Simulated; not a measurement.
LiTaF6: rattling a relaxed structure

It was reached by relaxing an invented guess, and it needn't be the stable form of this composition.

Computed with DFT PBE, scalar-relativistic, plane waves, PAW. Cutoff 420 eV; k points 6×6×6 on the computed 8-atom cell (Γ-centred); Gaussian smearing, width 0.02 eV; no spin polarisation.

The cell below (8 atoms, space group P-6m2 (No. 187)) is relaxed within its symmetry.

```yaml
crystal:
  lattice:
    - [5.42796, 0.00000, 0.00000]
    - [-2.71398, 4.70076, 0.00000]
    - [0.00000, 0.00000, 5.14783]
  atoms:
    - { symbol: Li, position: [0.66667, 0.33333, 0.00000] }
    - { symbol: Ta, position: [0.33333, 0.66667, 0.50000] }
    - { symbol: F, position: [0.49211, 0.98422, 0.73585] }
    - { symbol: F, position: [0.49211, 0.50789, 0.73585] }
    - { symbol: F, position: [0.01578, 0.50789, 0.73585] }
    - { symbol: F, position: [0.49211, 0.98422, 0.26415] }
    - { symbol: F, position: [0.49211, 0.50789, 0.26415] }
    - { symbol: F, position: [0.01578, 0.50789, 0.26415] }
```

For the test it was strained at random (σ = 1.5 % a component), the atoms were moved at random (σ = 0.05 Å), and all was relaxed again on a coarse 4×3×3 mesh (in the run’s order of axes) with 0.10 eV smearing, with no symmetry imposed.

These runs have no spin–orbit coupling, which can matter for Ta.

Question: What happens?

Answer: It doesn't return. The energy falls by 70 meV/atom on that mesh, the volume changes by -16.6 %, and the end has space group P312 (No. 149) at a loose tolerance. Relaxed again on a 6×6×6 mesh with 0.02 eV smearing, the new structure lies 70 meV/atom below the first (mesh in the axes of the run's cell; the cell below is made exact in the group named). Space group P312 (No. 149), trigonal, a = 5.132 Å, c = 4.797 Å. Li is surrounded by 6 F at 2.11 Å; Ta is surrounded by 6 F at 1.92 Å; F has 1 Ta at 1.92 Å and 1 Li at 2.11 Å.

```yaml
crystal:
  lattice:
    - [5.13164, 0.00000, 0.00000]
    - [-2.56582, 4.44413, 0.00000]
    - [0.00000, 0.00000, 4.79695]
  atoms:
    - { symbol: Li, position: [0.66667, 0.33333, 0.00000] }
    - { symbol: Ta, position: [0.00000, 0.00000, 0.50000] }
    - { symbol: F, position: [0.31753, 0.28655, 0.73600] }
    - { symbol: F, position: [0.96902, 0.68247, 0.73600] }
    - { symbol: F, position: [0.71345, 0.03098, 0.73600] }
    - { symbol: F, position: [0.31753, 0.03098, 0.26400] }
    - { symbol: F, position: [0.71345, 0.68247, 0.26400] }
    - { symbol: F, position: [0.96902, 0.28655, 0.26400] }
```

Wall time of the runs with 8 atoms in the input, where recorded: PBE single point, 1 s; PBE cell relaxation (3 runs), 6.8 to 36 s each. They ran on 4 threads of Arm Neoverse V2. Launch command: `dft run input.yaml --threads 4 --pin off --max-ram 8192MiB --backend cpu --events-out ev --progress --plain --runs-dir out`. Each time covers all that its run computed. The hosts were shared with other jobs. The program was a development build.
